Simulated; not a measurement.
MgZnO2 (ordering on zincblende): the band gap by level of theory

All numbers come from an electronic-structure code. No spin polarisation and no zero-point or thermal motion; the cell was built from a prototype and may be hypothetical.

The cell is MgZnO2 as one 4-atom ordering (P-4m2) on the zincblende lattice; cell and atoms were relaxed with r2SCAN. The symmetry is P-4m2 (No. 115, tetragonal); a = 3.240 Å, c = 4.496 Å in the conventional setting, 11.80 Å³ an atom. Around Mg lie 4 O at 1.96 Å; around O lie 2 Mg at 1.96 Å and 2 Zn at 1.98 Å; around Zn lie 4 O at 1.98 Å.

On this one geometry the levels give:
```json
{"level": "PBE", "k mesh": "8×8×6", "gap (eV)": "2.00", "kind": "direct", "edges": "Γ", "least direct gap (eV)": "2.00", "rough cost": "13 core-seconds"}
{"level": "r2SCAN", "k mesh": "8×8×6", "gap (eV)": "2.52", "kind": "direct", "edges": "Γ", "least direct gap (eV)": "2.52", "rough cost": "22 core-seconds"}
{"level": "HSE06", "k mesh": "6×6×4", "gap (eV)": "3.70", "kind": "direct", "edges": "Γ", "least direct gap (eV)": "3.70", "rough cost": "4 core-minutes"}
{"level": "PBE0", "k mesh": "6×6×4", "gap (eV)": "4.40", "kind": "direct", "edges": "Γ", "least direct gap (eV)": "4.40", "rough cost": "4 core-minutes"}
```
PBE: smearing of 0.02 eV; the others have fixed occupations.
Wave cutoffs: 420 eV, 500 eV (r2SCAN).
Costs come from shared machines and give only the order; PBE's includes the band path. The runs had 2 threads of Intel(R) Xeon(R) Platinum 8259CL CPU @ 2.50GHz (Skylake/Cascade Lake) (shared host).

The HSE06 gap is direct at Γ: 3.70 eV. With r2SCAN, at Γ the top three valence levels group as 2+1 from the top, spread over 151 meV.

r2SCAN covers 30 % of the step from PBE to HSE06, while HSE06 needs about 11 times r2SCAN's cost (on a coarser mesh). All these functionals give a gap of the same kind, direct.

The meshes of the hybrids are coarse, so their gaps aren't converged to the digits shown.

The splittings at Γ are without spin-orbit coupling, which regroups them where it is of like size or larger.
